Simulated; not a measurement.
Theory: DFT PBE, scalar-relativistic, plane waves, PAW. All cells share a 420 eV cutoff and Γ-centred k meshes spaced at most about 0.3 Å⁻¹ (about 0.25 or finer for metals, 2π included). No spin polarisation.

Temperature and zero-point effects are left out.

**Question.** Order these relaxed structures of In3GaN2 by energy, lowest first, with the energy over the lowest of them.
A.

```xyz
6
Lattice="6.2813 0.0000 0.0000 -3.1407 5.4398 0.0000 0.0000 0.0000 3.1496" Properties=species:S:1:pos:R:3 pbc="T T T"
In   -1.5703    2.7199    0.0000
In    3.1407    0.0000    0.0000
In    1.5703    2.7199    0.0000
Ga    0.0000    0.0000    1.5748
N     0.0000    3.6265    1.5748
N     3.1407    1.8133    1.5748
```

B.

```xyz
6
Lattice="-3.0951 3.0951 4.0311 3.0951 -3.0951 4.0311 3.0951 3.0951 -4.0311" Properties=species:S:1:pos:R:3 pbc="T T T"
In    0.0000    0.0000    0.0000
In    0.0000    3.0951    0.0000
In    3.0951    0.0000    0.0000
Ga    0.0000    0.0000    4.0311
N     0.0000    3.0951    2.0155
N     3.0951    0.0000    2.0155
```

C.

```xyz
6
Lattice="5.9782 0.0000 0.0000 0.0000 5.9782 0.0000 0.0000 0.0000 7.5870" Properties=species:S:1:pos:R:3 pbc="T T T"
In    0.0000    2.9891    3.7935
In    2.9891    0.0000    3.7935
In    2.9891    2.9891    3.7935
Ga    2.9891    2.9891    0.0000
N     2.9891    2.9891    5.8418
N     2.9891    2.9891    1.7451
```

**Answer.** A (0 meV/atom), C (367 meV/atom), B (425 meV/atom). Forms: A P6/mmm; C P4/mmm; B I4/mmm. Counting N atoms around Ga and In (those within 1.25 times the shortest such distance or 1.15 times the sum of covalent radii; the shortest distance is added where it is long for a bond; a slash parts the counts of unlike sites): A has In 4, Ga 6 from 3.6 Å; C has In 2/4 from 3.6 Å, Ga 2; B has In 2/8 from 3.7 Å, Ga 8 from 3.7 Å. All come from invented guesses. The lowest form computed isn't among them: it has space group P-6m2 (No. 187), 27.1 Å³/atom and lies 0.32 eV/atom below the best shown. Even the lowest of the cells shown lies +0.67 eV/atom against the elements.

Cells relaxed within their symmetry can be saddle points. Some candidate types were left out of the draw beforehand, so a known form may be missing.
